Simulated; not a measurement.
# Transmission past a defect: Al wire of staggered 3-rings, O in place of one Al, part 2 of 3

Aim: how much does this defect scatter, and at which energies?

DFT PBE, plane waves, PAW; relaxation of a wire's period (the session's first sound run).

So far. Step 2 (Relaxing the period): The cell's length comes to 4.297 Å with spin left out.

## 3. The perfect wire

This step: DFT PBE, plane waves, PAW; channels and complex bands of a perfect wire.

At the relaxed period the Bloch states of the perfect wire are found at each energy: those that move forward count the open channels, and those that decay describe how a disturbance dies away inside the wire itself. An energy step of 0.035 eV is under the 0.039 eV that the program asks for its thermal average at 300 K.

File input.yaml:

```yaml
crystal:
  lattice:
    - [10.033, 0.0, 0.0]
    - [0.0, 9.6, 0.0]
    - [0.0, 0.0, 4.2971976369]
  atoms:
    - { symbol: Al, position: [0.418531576, 0.648345437, 0.0] }
    - { symbol: Al, position: [0.418531576, 0.351610519, 0.0] }
    - { symbol: Al, position: [0.663898635, 0.499977978, 0.0] }
    - { symbol: Al, position: [0.336068799, 0.499977978, 0.5] }
    - { symbol: Al, position: [0.581435858, 0.648345437, 0.5] }
    - { symbol: Al, position: [0.581435858, 0.351610519, 0.5] }
kpoints:
  mp_grid: { grid: [1, 1, 19] }
scf:
  occupations: { method: fermi_dirac, width: 0.05 }
hamiltonian:
  xc: pbe
output:
  transmission:
    e_range: [-1.26, 1.26]
    de: 0.035
    kmesh: [1, 1]
    reduced_basis: true
    leads: [[0, 0]]
basis:
  ecutwfc: "350 eV"
```

On the command line:

```bash
> dft run input.yaml --threads 4 --pin off --max-ram 16384MiB --backend cpu --events-out ev --progress --plain --runs-dir out
```

Numbers of over 12 decimals in the logs are rounded to 6 here.

The log of the run:

```text
Warning: basis.ecutwfc = 350 eV is below the records' recommended 420 eV, and the density's cutoff is lower with it unless basis.ecutrho_ratio is high enough to keep the records' density cutoff: compare with a run at a higher cutoff
[...]
Crystal: 6 atoms, lattice volume = 413.892 Å³
Basis set: ecut = 350 eV, 6143 PW (Γ)
Bands: 15, of which v1, the nominal top of the filled ones, is band 9 counted from 1 (8 counted from 0)
Symmetry: 8 space group operations
[...]
k-points: 10 of 19
[...]
SCF iter   1: F=—  HF=-3220.381111 eV  |F-HF|=—  |Δ(HF+E_count)|=         —  Δρ=1.60e-3  dr2=2.98e-2  ethr=1.77e-3  ⟨swp⟩=8.9  Hψ=1160  notcnv=0
[...]
SCF iter   6: F=-3220.377958 eV  HF=-3220.377958 eV  |F-HF|=1.03e-8  |Δ(HF+E_count)|=   1.37e-7  Δρ=9.81e-7  dr2=1.68e-8  ethr=5.56e-10  ⟨swp⟩=6.8  Hψ=634  notcnv=0
SCF 1 converged in 6 iterations: F = -3220.377958 eV  dr2 = 1.68e-8
[...]
transmission: 5 of 30 steps passed
transmission: 10 of 30 steps passed
[...]
transmission: 30 of 30 steps passed
SCF converged after 6 iterations
Free energy (F): -3220.377958 eV
[...]
Internal energy: -3220.351846 eV  (E = F + TS)
E sigma→0 (E₀):  -3220.364902 eV
Entropy (-TS):   -0.026112 eV (-4.352 meV/atom)
Fermi energy:    -1.151511 eV
[...]
--- Band table (eV; the first three rows and the last of 10) ---
  k-point 0: bands = [... 5 lower, -3.1804, -2.9808, -1.9356, -0.3532, -0.3292, 0.1094, 0.1621, 0.4225, ... 2 higher]
  k-point 1: bands = [... 5 lower, -3.4142, -2.9607, -1.5365, -0.6292, -0.6089, 0.1180, 0.1817, 0.4278, ... 2 higher]
  k-point 2: bands = [... 5 lower, -3.3538, -2.9000, -1.1788, -1.1611, -0.7971, 0.1410, 0.2401, 0.4375, ... 2 higher]
  k-point 9: bands = [... 5 lower, -4.9517, -1.8230, -1.7825, -1.4545, -1.4145, -1.3980, -1.0570, 1.8452, ... 2 higher]
--- Transmission ---
  basis      : 707 plane waves across, 5 finite elements along
  points     : 1, standing for a mesh of 1 x 1
  filling    : by the input's occupations and mesh, since the crystals that have channels conduct as metals do. If one of these is a semiconductor, that mesh has misplaced its level
  energies   : 73 from -1.260000 to 1.260000 eV about the Fermi level, 0.035000 eV apart; the leads are filled to 0.000000 eV, and channels, transmission and decay are at 0.000000 eV
  crystal 0  : Al6, at the sites [0, 0], period 4.2972 Å: whole cells are its period
    offset         : up to 0.0000 Å between an atom of the period and one for which it stands
    filled         : 24.2 meV over the level at which it is neutral
    channels       : 6.000000e0 a spin
    conductance    : 4.8266e14 S/m² at 300 K; may be off by some 0.0 % by where its bands' edges are placed, 0.0 % from the distance to neutral
```

The job ended after 41 s (4 threads of Arm Neoverse V1, shared host; peak memory 0.92 GiB; 2.3 min of CPU time).

This step gave:

```
energy at zero smearing                                  : -3220.3649 eV
channels at the energy nearest the Fermi level, one spin : 6
conductance of the lead as this run defines it           : 6.000 G₀
band gap                                                 : 0 eV
```

The open channels of the lead, one spin by energy, zero at the Fermi level:

| energy (eV) | open channels of the lead, one spin |
| --- | --- |
| -1.26 | 5 |
| -1.19 | 5 |
| -1.12 | 5 |
| -1.05 | 5 |
| -0.98 | 5 |
| -0.91 | 5 |
| -0.84 | 5 |
| -0.77 | 6 |
| -0.70 | 6 |
| -0.63 | 6 |
| -0.59 | 6 |
| -0.53 | 6 |
| -0.46 | 6 |
| -0.39 | 6 |
| -0.32 | 6 |
| -0.24 | 6 |
| -0.17 | 6 |
| -0.10 | 6 |
| -0.04 | 6 |
| 0.00 | 6 |
| 0.04 | 6 |
| 0.10 | 6 |
| 0.17 | 6 |
| 0.24 | 6 |
| 0.32 | 6 |
| 0.39 | 6 |
| 0.46 | 6 |
| 0.53 | 6 |
| 0.59 | 6 |
| 0.63 | 6 |
| 0.70 | 6 |
| 0.77 | 6 |
| 0.84 | 4 |
| 0.91 | 4 |
| 0.98 | 4 |
| 1.05 | 4 |
| 1.12 | 4 |
| 1.19 | 4 |
| 1.26 | 5 |

The slowest values at each energy, most degenerate partners merged, listed up to 1.5 1/Å. Table of Im kz of the slowest decaying states by energy, zero at the Fermi level:

| energy (eV) | decay 1 (Å⁻¹) | decay 2 (Å⁻¹) | decay 3 (Å⁻¹) | decay 4 (Å⁻¹) |
| --- | --- | --- | --- | --- |
| -1.26 | 0.0589 | 0.858 | 0.890 | 0.943 |
| -1.16 | 0.0552 | 0.841 | 0.873 | 0.927 |
| -1.05 | 0.0493 | 0.823 | 0.856 | 0.911 |
| -0.94 | 0.0402 | 0.805 | 0.839 | 0.895 |
| -0.84 | 0.0247 | 0.786 | 0.821 | 0.878 |
| -0.77 | 0.773 | 0.809 | 0.867 | 0.874 |
| -0.67 | 0.753 | 0.790 | 0.849 | 0.857 |
| -0.56 | 0.733 | 0.771 | 0.831 | 0.839 |
| -0.46 | 0.712 | 0.752 | 0.813 | 0.821 |
| -0.35 | 0.691 | 0.732 | 0.795 | 0.803 |
| -0.24 | 0.669 | 0.711 | 0.775 | 0.784 |
| -0.14 | 0.646 | 0.689 | 0.756 | 0.764 |
| -0.04 | 0.623 | 0.667 | 0.736 | 0.744 |
| 0.00 | 0.614 | 0.659 | 0.729 | 0.737 |
| 0.04 | 0.606 | 0.651 | 0.722 | 0.731 |
| 0.14 | 0.581 | 0.627 | 0.700 | 0.709 |
| 0.24 | 0.554 | 0.602 | 0.678 | 0.687 |
| 0.35 | 0.527 | 0.575 | 0.655 | 0.665 |
| 0.46 | 0.497 | 0.546 | 0.631 | 0.641 |
| 0.56 | 0.466 | 0.516 | 0.605 | 0.616 |
| 0.67 | 0.433 | 0.483 | 0.579 | 0.590 |
| 0.77 | 0.396 | 0.446 | 0.550 | 0.563 |
| 0.84 | 0.0197 | 0.0284 | 0.370 | 0.419 |
| 0.94 | 0.0453 | 0.0495 | 0.327 | 0.373 |
| 1.05 | 0.0587 | 0.0618 | 0.276 | 0.316 |
| 1.16 | 0.0676 | 0.0703 | 0.214 | 0.236 |
| 1.26 | 0.0737 | 0.0761 | 0.123 | 0.379 |

By hand: the program gives 4.8266 × 10^14 S/m² over the cell's cross-section of 96.32 Å² = 9.632 × 10^-19 m², so one cell conducts 4.649 × 10^-4 S. Divided by G0 = 2e²/h = 7.748 × 10^-5 S this is 6.00 G0, a resistance of 2.15 kΩ.

At the computed energy nearest the Fermi level there are 6 channels a spin, and the thermal average gives 6.00 G₀.

## 4. Relaxation of the scattering region

This step: DFT PBE, plane waves, PAW; relaxation of a junction in a wire, ends held.

System of this step: Al wire of staggered 3-rings, O in place of one Al. The cell holds 42 atoms: 41 Al and 1 O. Its edges and angles: a = 10.033 Å, b = 9.600 Å, c = 30.080 Å, α = 90.0°, β = 90.0°, γ = 90.0°. Regions: held atoms, 24 atoms (24 Al); free atoms, 18 atoms (17 Al and 1 O). Vacuum lies along a and b. The structure's axis is c.

18 atoms at the defect are free to relax, while 24 stay where the perfect wire has them, so that the ends still repeat as a lead. The cutoff is set under the files' recommended one to save time.

File input.yaml:

```yaml
crystal:
  lattice:
    - [10.033, 0.0, 0.0]
    - [0.0, 9.6, 0.0]
    - [0.0, 0.0, 30.0803834585]
  atoms:
    - { symbol: Al, position: [0.418531576, 0.648345437, 0.0] }
    - { symbol: Al, position: [0.418531576, 0.351610519, 0.0] }
    - { symbol: Al, position: [0.663898635, 0.499977978, 0.0] }
    - { symbol: Al, position: [0.336068799, 0.499977978, 0.071428571] }
    - { symbol: Al, position: [0.581435858, 0.648345437, 0.071428571] }
    - { symbol: Al, position: [0.581435858, 0.351610519, 0.071428571] }
    - { symbol: Al, position: [0.418531576, 0.648345437, 0.142857143] }
    - { symbol: Al, position: [0.418531576, 0.351610519, 0.142857143] }
    - { symbol: Al, position: [0.663898635, 0.499977978, 0.142857143] }
    - { symbol: Al, position: [0.336068799, 0.499977978, 0.214285714] }
    - { symbol: Al, position: [0.581435858, 0.648345437, 0.214285714] }
    - { symbol: Al, position: [0.581435858, 0.351610519, 0.214285714] }
    - { symbol: Al, position: [0.418531576, 0.648345437, 0.285714286] }
    - { symbol: Al, position: [0.418531576, 0.351610519, 0.285714286] }
    - { symbol: Al, position: [0.663898635, 0.499977978, 0.285714286] }
    - { symbol: Al, position: [0.336068799, 0.499977978, 0.357142857] }
    - { symbol: Al, position: [0.581435858, 0.648345437, 0.357142857] }
    - { symbol: Al, position: [0.581435858, 0.351610519, 0.357142857] }
    - { symbol: Al, position: [0.418531576, 0.648345437, 0.428571429] }
    - { symbol: Al, position: [0.418531576, 0.351610519, 0.428571429] }
    - { symbol: Al, position: [0.663898635, 0.499977978, 0.428571429] }
    - { symbol: Al, position: [0.336068799, 0.499977978, 0.5] }
    - { symbol: O, position: [0.581435858, 0.648345437, 0.5], spin: 0.3 }
    - { symbol: Al, position: [0.581435858, 0.351610519, 0.5] }
    - { symbol: Al, position: [0.418531576, 0.648345437, 0.571428571] }
    - { symbol: Al, position: [0.418531576, 0.351610519, 0.571428571] }
    - { symbol: Al, position: [0.663898635, 0.499977978, 0.571428571] }
    - { symbol: Al, position: [0.336068799, 0.499977978, 0.642857143] }
    - { symbol: Al, position: [0.581435858, 0.648345437, 0.642857143] }
    - { symbol: Al, position: [0.581435858, 0.351610519, 0.642857143] }
    - { symbol: Al, position: [0.418531576, 0.648345437, 0.714285714] }
    - { symbol: Al, position: [0.418531576, 0.351610519, 0.714285714] }
    - { symbol: Al, position: [0.663898635, 0.499977978, 0.714285714] }
    - { symbol: Al, position: [0.336068799, 0.499977978, 0.785714286] }
    - { symbol: Al, position: [0.581435858, 0.648345437, 0.785714286] }
    - { symbol: Al, position: [0.581435858, 0.351610519, 0.785714286] }
    - { symbol: Al, position: [0.418531576, 0.648345437, 0.857142857] }
    - { symbol: Al, position: [0.418531576, 0.351610519, 0.857142857] }
    - { symbol: Al, position: [0.663898635, 0.499977978, 0.857142857] }
    - { symbol: Al, position: [0.336068799, 0.499977978, 0.928571429] }
    - { symbol: Al, position: [0.581435858, 0.648345437, 0.928571429] }
    - { symbol: Al, position: [0.581435858, 0.351610519, 0.928571429] }
magnetization:
  spin_polarized: true
kpoints:
  mp_grid: { grid: [1, 1, 1] }
scf:
  occupations: { method: fermi_dirac, width: 0.1 }
hamiltonian:
  xc: pbe
relax:
  constraints:
    - { sites: [0, 1, 2, 3, 4, 5, 6, 7, 8, 9, 10, 11, 30, 31, 32, 33, 34, 35, 36, 37, 38, 39, 40, 41] }
  f_tol: 0.06
  max_steps: 35
basis:
  ecutwfc: "350 eV"
```

The log of the run:

```text
Warning: basis.ecutwfc = 350 eV is below the records' recommended 420 eV, and the density's cutoff is lower with it unless basis.ecutrho_ratio is high enough to keep the records' density cutoff: compare with a run at a higher cutoff
Warning: crystal.symmetry: narrowed to the stabiliser of the relax constraints — unitary ops 2 → 1; lowered at sites 12, 13, 14, 30, 31, 32 (the operations that carried what is held of a site onto what its image site leaves free; the constrained walk keeps no symmetry that its constraints do not admit)
Engine: dft, aarch64-unknown-linux-gnu
Pseudopotentials: kind: paw
Pseudopotential: Al, paw, valence charge 3, recommended cutoff 420 eV (normal), Al.paw
Pseudopotential: O, paw, valence charge 6, recommended cutoff 420 eV (normal), O.paw
Functional definition: PBE
  parameter kappa = 0.804
  parameter beta = 0.066725
  exchange = pbe_x(kappa = kappa, mu = beta*pi^2/3)
  correlation = pbe_c(beta = beta)
Crystal: 42 atoms, lattice volume = 2897.246 Å³
Basis set: ecut = 350 eV, 43117 PW (Γ), exchange–correlation on 128×120×384 points (8 copies of the dense FFT grid, shifted against one another)
Bands: 107, of which v1, the nominal top of the filled ones, is band 65 counted from 1 (64 counted from 0)
Symmetry: 1 space group operations
k-points: 1
Non-local potential: Al, projectors of the file, l = 0: 2, l = 1: 2, l = 2: 1
Non-local potential: O, projectors of the file, l = 0: 2, l = 1: 2, l = 2: 1
PAW form: soft (Blöchl's): semilocal exchange-correlation on the pseudo side does not see the compensation charge
PAW one-centre angular grid: Al, 110 points (default); XC on 64 Gauss nodes
PAW one-centre angular grid: O, 110 points (default); XC on 64 Gauss nodes
Initial density: superposition of atomic densities (neutral atoms: chi_scale 0, normalization atom)
Starting moments: Σ|m| = 0.3 μB on 1 of 42 sites
Initial wavefunctions: pseudopotential atomic-orbital guess
Functional: x = pbe(κ = 0.804, μ = 0.219515), c = pbe(β = 0.066725)
SCF iter   1: F=—  HF=-22585.206824 eV  |F-HF|=—  |Δ(HF+E_count)|=         —  Δρ=1.33e-2 (↑1.14e-2 ↓1.33e-2)  dr2=6.02e1  dr2_m=5.39e-2  M=0.047 μB ∫|m|=0.180 μB  β_m=0.30  ethr=3.10e-3  ⟨swp⟩=8.5  Hψ=1322  notcnv=0
preconditioner: auto → LDOS  [metal: Δε(μ)=0.207 eV  Ē_g=5.692 eV  σ=0.100 eV  W_gap=0.46  n_scr=218 (ndim 8)  ℏωp=7.8 eV  f_vac=0.378  D(μ)=16.49/eV (n_scr^D=56)]
spin=Collinear: LDOS preconditioning applied to the charge; magnetization (m = ρ↑ − ρ↓) channel mixes plain (no charge-response kernel on spin).
SCF iter   2: F=—  HF=-22574.972092 eV  |F-HF|=—  |Δ(HF+E_count)|=    1.02e1  Δρ=8.01e-3 (↑6.72e-3 ↓8.01e-3)  dr2=1.95e1  dr2_m=2.19e-2  M=0.068 μB ∫|m|=0.123 μB  β_m=0.30  ethr=3.10e-3  ⟨swp⟩=4.0  Hψ=509  notcnv=0  defer=4
[...]
relax step  30: F+E_penalty+E_count = -22574.50833298 eV  Δ(F+E_penalty+E_count) = -4.286e-2 eV  max|allowed force component| = 1.176e-1 eV/Å  Δτ_max = 0.1950 Å  (6 SCF iters, dr2 threshold 1.07e-5 eV, accepted)
relax step  35: F+E_penalty+E_count = -22574.64102593 eV  Δ(F+E_penalty+E_count) = -9.476e-3 eV  max|allowed force component| = 6.065e-2 eV/Å  Δτ_max = 0.1650 Å  (9 SCF iters, accepted)
Step failed. What follows is not a result of the run: it is the report of the last solve that finished, which converged after 9 SCF iterations.
Magnetization: 0.0000 μB (64.5000 up, 64.5000 down)
Absolute magnetization: 0.0001 μB (∫|ρ↑−ρ↓|, with the PAW one-centre terms)
Spin contamination: 0.0000 ħ² per cell (⟨S²⟩ above its minimum at these occupations)
Per-site moments (μB) at R_I (Å): [(5.069956186440424e-7, 1.113582), (3.699830449267453e-7, 1.113582), (5.362692782071122e-7, 1.116778), (-2.0099674535579384e-7, 1.116778), (-6.203233992740565e-7, 1.113582), (-5.447092000240146e-7, 1.113582), (6.674384935671394e-7, 1.113582), (6.916865796380373e-7, 1.113582), (6.026542511756965e-7, 1.116778), (-5.762802927537746e-7, 1.100717), (-4.296476326726584e-7, 1.113582), (-5.7 [...]
Free energy (F): -22574.641026 eV
Harris-Foulkes:  -22574.641026 eV  (|F-HF|=1.22e-8)
Internal energy: -22574.203047 eV  (E = F + TS)
E sigma→0 (E₀):  -22574.422036 eV
Entropy (-TS):   -0.437979 eV (-10.428 meV/atom)
Fermi energy:    -1.272673 eV
--- Per-component energies (eV) ---
  E_band       = -652.315509
  E_kinetic    = 996.867964
  E_local      = -6240.074977  (includes V_loc(G=0)·N_el)
  E_nonlocal   = 497.053759
  E_hartree    = 2730.946788
  E_xc         = -1630.291317
  E_vxc        = -1181.946544  (∫ρ·V_xc dr)
  E_paw        = -19318.327581  (= ΣΔE_a)
  E_vpaw       = -186.114772  (= ΣTr[D̂ρ^β])
  E_aug_tail   = 0.003046  (compensation charges beyond the density's cutoff)
  E_ewald      = 389.619270
  E_smearing   = -0.437979  (= −TS)
  E_closure    = -0.000000  (closes the sum)
  Σ components = -22574.641026   (vs F -22574.641026, Δ=0.00e0)
--- Forces (eV/Å), atoms counted from 1 ---
  atom   1  Al    -0.04282353    -0.00069745     0.00147414
  atom   2  Al    -0.12184294     0.04008217     0.03283932
  atom   3  Al     0.05391949     0.00085088     0.01685860
  atom   4  Al     0.07408840     0.10288907     0.01494527
  atom   5  Al    -0.06416128    -0.13596374     0.03921655
  atom   6  Al     0.17663781     0.14230748     0.08715058
  atom   7  Al    -0.14032561    -0.12979391    -0.09283234
  atom   8  Al     0.01185071     0.01848315     0.03028903
[...]
atom  39  Al    -0.16626308    -0.01172531     0.01378807
  atom  40  Al    -0.02365627     0.13142892    -0.01735615
  atom  41  Al     0.03924009    -0.01743703    -0.06177619
  atom  42  Al     0.15595176     0.11012619    -0.10620769
  max |Σ_I F_I| component: 3.75e-5 eV/Å
End of that report.
Error: geometry relaxation did not converge after 35 steps: max|allowed force component| = 6.06e-2 eV/Å (threshold 6.0e-2). Raise `relax.max_steps` over both its present limit and 35, loosen `relax.f_tol`, or start from a geometry closer to equilibrium. Where this run's directory can be resumed (`checkpoint.write`), a resume goes on for up to `relax.max_steps` more
```

Elapsed: 6.1 min, on 4 threads; peak memory 2 GiB.

The run stopped without converging, so none of its numbers is a property of the system.

The program's message: “Error: geometry relaxation did not converge after 35 steps: max|allowed force component| = 6.06e-2 eV/Å (threshold 6.0e-2). Raise `relax.max_steps` over both its present limit and 35, loosen `relax.f_ …”

(Part 2 of 3 ends here.)

[Logs are printed without paths, hosts, clocks, repeated set-up lines and the standing remarks that a program may print on its own settings, such as how far it seeks lower states.]

[Hosts, paths, dates, database ids (printed as entryN), source tags and the programs' standing remarks are cut or masked in the printed files.]
